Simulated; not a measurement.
# AlGaN2: the band gap up the ladder of functionals

An exercise on one series of results from a longer session: the logs are not shown, and one member is left open.

Program: an electronic-structure code. PAW datasets, plane waves. The calculation is spin-unpolarised, and the structure need not be a phase that has been made.

### The cell

The cell was relaxed beforehand with r2SCAN.

It is trigonal, R3m (No. 160); a = 3.135 Å, c = 15.360 Å in the conventional setting, 10.90 Å³ an atom. Al has 4 N at 1.88–1.91 Å; Ga has 4 N at 1.93–1.96 Å; N has 3 Al at 1.91 Å and 1 Ga at 1.96 Å; N has 1 Al at 1.88 Å and 3 Ga at 1.93 Å.

Coordinates:

```cif
data_structure
_symmetry_space_group_name_H-M 'R3m:H'
_symmetry_Int_Tables_number 160
_cell_length_a 3.1354
_cell_length_b 3.1354
_cell_length_c 15.3605
_cell_angle_alpha 90.000
_cell_angle_beta 90.000
_cell_angle_gamma 120.000
_cell_volume 130.78
loop_
_atom_site_label
_atom_site_type_symbol
_atom_site_symmetry_multiplicity
_atom_site_Wyckoff_symbol
_atom_site_fract_x
_atom_site_fract_y
_atom_site_fract_z
_atom_site_occupancy
Al1 Al 3 a 0.66667 0.33333 0.33308 1
Ga1 Ga 3 a 0.33333 0.66667 0.16687 1
N1 N 3 a 0.33333 0.66667 0.29432 1
N2 N 3 a 0.00000 0.00000 0.12240 1
```

Set-up of the first run:

Contents of input.yaml:

```yaml
crystal:
  lattice:
    - [1.5677238945, 0.9051258125, 5.1201613487]
    - [-1.5677238945, 0.9051258125, 5.1201613487]
    - [0.0, -1.810251625, 5.1201613487]
  atoms:
    - { symbol: Al, position: [1.0002576468, 0.0002576468, 0.0002576468] }
    - { symbol: Ga, position: [0.4997971944, 0.4997971944, 0.4997971944] }
    - { symbol: "N", position: [0.3723428201, 0.3723428201, 0.3723428201] }
    - { symbol: "N", position: [0.8776023387, 0.8776023387, 0.8776023387] }
kpoints:
  mp_grid: { grid: [10, 10, 10] }
  band_path:
    path:
      - [[0.0, 0.0, 0.0], [-0.5, -0.5, -0.5], [-0.5, -0.187500028075, -0.812499971925]]
      - [[-0.187500028075, 0.187500028075, -0.5], [0.0, 0.0, -0.5], [0.0, 0.0, 0.0], [0.0, 0.343750014038, -0.343750014038]]
      - [[-0.343750014038, 0.0, -0.656249985962], [-0.5, 0.0, -0.5], [0.0, 0.0, 0.0]]
    npoints: 10
hamiltonian:
  xc: pbe
scf:
  occupations: { method: fermi_dirac, width: 0.02 }
  n_extra_bands: 5
output:
  forces: true
  stress: true
  eigenvalues: true
```

Among the steps run: PBE bands along the symmetry lines; r2SCAN; HSE06; PBE+SOC at the same geometry; G0W0 on PBE; PBE0 at the same geometry.

One table of the session follows, with a row left open; its other results are not shown here.

| level | gap (eV) |
| --- | --- |
| PBE | 2.71 |
| r2SCAN | 3.21 |
| HSE06 | 4.01 |
| PBE+SOC | 2.71 |
| G0W0@PBE (130 empty bands) | 4.04 |
| PBE0 | ? |

Q: Estimate the row for PBE0 from the others.

The run gave: gap (eV): 4.72. In the column «gap (eV)» it is the highest.

Meshes: PBE 10×10×10, r2SCAN 10×10×10, HSE06 6×6×6, PBE+SOC 10×10×10, PBE0 6×6×6

In words: PBE+SOC gives the least gap, 2.71 eV, and PBE0 the largest, 4.72 eV. Against G0W0@PBE, PBE is short by 1.33 eV, at 67 % of it, and r2SCAN 79 %. PBE0 lies 0.71 eV above HSE06, which differs from it by screening the long-range exchange. No extrapolation in bands, cutoff or mesh was made for G0W0.

Caveats from the session: Warnings in the runs' records: stress exchange threshold loose, stress scf threshold loose.

Run times: 6 timed runs behind this (inputs of 4 atoms) took 8.4 s to 4.9 min of wall time each (median 87 s), on 2 threads (processor not recorded). Among them: PBE band structure, 8.4 s; r2SCAN single point, 13 s; HSE06 single point, 2.4 min; PBE0 single point, 2.6 min. This isn't a like-for-like benchmark. The program was a development build.
